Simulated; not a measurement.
Theory: DFT PBE, scalar-relativistic, plane waves, PAW. Settings: cutoff 420 eV, Γ-centred meshes spaced at most about 0.3 Å⁻¹, and about 0.25 Å⁻¹ or finer for metals (2π included), Gaussian smearing. No spin polarisation in the final relaxations.

These are static total energies at zero pressure.

Compare these two cells of Al2Cl, each relaxed at this level.

A.

```
CELL_PARAMETERS angstrom
3.11647 0.00000 0.00000
-1.55824 2.69895 0.00000
0.00000 0.00000 6.59875
ATOMIC_POSITIONS crystal
Al 0.66667 0.33333 0.32586
Al 0.33333 0.66667 0.67414
Cl 0.00000 0.00000 0.00000
```

B.

```
CELL_PARAMETERS angstrom
0.00000 4.03410 4.03410
4.03410 0.00000 4.03410
4.03410 4.03410 0.00000
ATOMIC_POSITIONS crystal
Al 0.62500 0.62500 0.62500
Al 0.12500 0.62500 0.62500
Al 0.62500 0.12500 0.62500
Al 0.62500 0.62500 0.12500
Cl 0.00000 0.00000 0.00000
Cl 0.25000 0.25000 0.25000
```

Question: Which form is favoured at zero pressure, and by what margin per atom?

Answer: A is lower, by 217 meV/atom. A has the anti-cadmium iodide type, space group P-3m1 (No. 164), 18.5 Å³/atom and no gap on its mesh; B has space group Fd-3m (No. 227), 21.9 Å³/atom and no gap. Counting Cl atoms around Al (those within 1.25 times the shortest such distance or 1.15 times the sum of covalent radii; the shortest distance is added where it is long for a bond), A has Al 3 from 2.8 Å and B has Al 6 from 3.3 Å. The denser one is the lower, and pressure would at first widen the difference. In A, Al has 3 Cl at 2.80 Å, 3 Al at 2.92 Å and 6 Al at 3.12 Å; Cl has 6 Al at 2.80 Å and 6 Cl at 3.12 Å. In B, Al has 6 Al at 2.85 Å and 6 Cl at 3.34 Å; around Cl lie 12 Al at 3.34 Å and 4 Cl at 3.49 Å (long contacts). Both come from invented guesses.

In P-3m1 an odd number of electrons in the primitive cell allows no gap without spin; a larger cell or a magnetic state could open one. Cells relaxed within their symmetry can be saddle points.

Of two of the runs behind this (PBE cell relaxation; inputs of 3 to 6 atoms), the shorter needed 18 s of wall time and the longer 46 s, on one thread of Intel Xeon at 2.7 GHz. Launch command: `dft run input.yaml --threads 1 --pin off --max-ram 2560MiB --backend cpu --events-out ev --progress --plain --runs-dir out`. The hosts were shared with other jobs. The program was a development build.
